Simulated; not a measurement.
The calculation used DFT PBE, scalar-relativistic, plane waves, PAW. All cells share a 420 eV cutoff and Γ-centred k meshes spaced about 0.3 Å⁻¹ or finer (0.25 for metals, 2π included). No spin polarisation.

This relaxed B₄PdRu₂ cell comes from a structure search over trial cells.

```yaml
crystal:
  lattice:
    - [2.89408, 0.00000, 0.00000]
    - [-1.44704, 2.50635, 0.00000]
    - [0.00000, 0.00000, 9.60982]
  atoms:
    - { symbol: B, position: [0.33333, 0.66667, 0.54233] }
    - { symbol: B, position: [0.66667, 0.33333, 0.61061] }
    - { symbol: B, position: [0.66667, 0.33333, 0.15319] }
    - { symbol: B, position: [0.33333, 0.66667, 0.23312] }
    - { symbol: Ru, position: [0.66667, 0.33333, 0.38334] }
    - { symbol: Ru, position: [0.33333, 0.66667, 0.01510] }
    - { symbol: Pd, position: [0.00000, 0.00000, 0.76530] }
```

Task: Is this structure dynamically stable?

Result: As far as tested, yes. The phonons on a 3×3×1 q mesh of the computed 7-atom cell show no imaginary mode. (Phonon run: 12×12×4 k mesh, Gaussian smearing of 0.10 eV.) After random moves of the atoms it relaxes back. The optical modes at Γ run from 70 to 699 cm⁻¹, and the highest mode on the mesh lies at 751 cm⁻¹. B on its first site is surrounded by 3 B at 1.80 Å, 3 Ru at 2.26 Å and 3 Pd at 2.72 Å; around B on its second site lie 3 B at 1.80 Å, 1 Ru at 2.18 Å and 3 Pd at 2.24 Å; Ru on its first site is surrounded by 8 B at 2.18–2.26 Å; around Pd lie 3 B at 2.24 Å, 3 B at 2.72 Å, 6 Pd at 2.89 Å and 3 Ru at 2.92 Å; 3 more sites not described.

Phonons of metals hang on the k mesh and the smearing.

Wall-clock times, where recorded: PBE cell relaxation (7 atoms), 2.1 min on one thread; PBE phonon run, 16 min on 3 threads. They ran on Intel Xeon Platinum 8375C (Ice Lake). Launch command of the longer: `dft run input.yaml --threads 3 --pin off --max-ram 7680MiB --backend cpu --events-out ev --progress --plain --runs-dir out`. Each time covers all that its run computed. The hosts were shared with other jobs. The program was a development build.
